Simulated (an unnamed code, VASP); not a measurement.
## CdTe in VASP and in the unnamed code

```
Cd Te
1.0
     4.58267    0.00000    0.00000
    -2.29134    3.96871    0.00000
     0.00000    0.00000    7.51637
Cd Te
2 2
Cartesian
  0.0000 2.6458 0.0398
  2.2913 1.3229 3.7980
  0.0000 2.6458 2.8540
  2.2913 1.3229 6.6122
```

The cell was built by a generator and needn't be a form met in nature.

Alike in both runs: functional PBEsol; k mesh 9 × 9 × 4; occupations gaussian, width 0.02 eV; no spin polarisation.

The unnamed code relaxed the structure, and its values are those at the end. VASP's run is a single point on that final structure, the one shown.

```csv
,VASP,unnamed code
version,VASP 6.6.1,unnamed code
potentials or method,"VASP PAW PBE potentials, release 64 (Cd, Te)","scalar-relativistic, plane waves, PAW"
plane-wave cutoff (eV),520,420
valence electrons in the cell,36,72
```

|  | VASP | unnamed code | unnamed code less VASP |
| --- | --- | --- | --- |
| gap on the k mesh at the Fermi level (eV) | 0.69 | 0.69 | -0.001 |
| least direct gap on the mesh (eV) | 0.69 | 0.69 | -0.001 |
| pressure (GPa) | 0.2 | 0.0 | -0.16 |

With one functional, cell and mesh, what is left measures potentials, basis and numerics. The two sets of potentials don't hold the same shells in valence.

Caveats: the PAW data sets were made with another functional, which shifts forces and pressure a little (VASP); spin-orbit coupling is left out, which moves the levels of the heavy elements. As with any semilocal functional, this PBEsol gap is likely too small.

How long it took:

- unnamed code: 70 s of wall time on 4 threads of an Intel Xeon at 2.5 GHz (Skylake/Cascade Lake), started by `dft run input.yaml --threads 4 --pin off --max-ram 10240MiB --backend cpu --events-out ev --progress --plain --runs-dir out`.

Each time is that of a single run on a host shared with other jobs, which can slow it. The unnamed code's time covers its whole relaxation, of 5 steps. The unnamed code was a development build. These times show the scale of the cost.
